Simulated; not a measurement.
## Is this Nb2Te2S structure stable?

The structure comes from a generated guess, relaxed at this level; another structure or a mixture of phases may lie lower.

All numbers below come from an electronic-structure code, DFT PBE, scalar-relativistic, plane waves, PAW. The final run on the 5-atom cell used 420 eV, a Γ-centred 12×12×6 mesh, 0.10 eV smearing and no spin polarisation.

```
Nb Te S
1.0
     4.38507    0.00000    0.00000
    -2.19254    3.79758    0.00000
     0.00000    0.00000    8.20376
Nb Te S
2 2 1
Direct
  0.33333 0.66667 0.08623
  0.66667 0.33333 0.91377
  0.33333 0.66667 0.73678
  0.66667 0.33333 0.26322
  0.00000 0.00000 0.00000
```

Energies over the elements count from the elements' standard structures at the same level, with no fitted energy shifts.

Task: These tests were run: energy against the elements; random kick, then relaxation without symmetry; phonons at Γ. What do they show?

Result:

```json
{"test": "energy against the elements", "result": "−0.62 eV/atom"}
{"test": "random kick, then relaxation without symmetry", "result": "returns"}
{"test": "phonons at Γ", "result": "lowest optical mode 103 cm⁻¹"}
```

It fails none of these tests. Whether a mixture of other phases lies lower isn't tested here. Phonons away from Γ weren't computed.

No dispersion correction is applied, so the spacing and binding between layers, chains or molecules are poorly described. Spin–orbit coupling, which can matter for Te, is left out. The reference forms of S and Te are held partly by dispersion forces, which this level lacks. The kick test ran on a coarse mesh. The run for the phonons used a 12×12×6 k mesh and Fermi–Dirac smearing of 0.15 eV.

Wall times, where recorded: PBE single point (2 runs, 5 atoms), 2.4 to 4.5 s each; PBE cell relaxation (5 atoms), 34 s; PBE phonon run, 9.1 min. They ran on one thread of Intel Xeon 6975P-C (Granite Rapids). Launch command: `dft run input.yaml --threads 1 --pin off --max-ram 3072MiB --backend cpu --events-out ev --progress --plain --runs-dir out`. Each time covers all that its run computed. The hosts were shared with other jobs. The program was a development build.
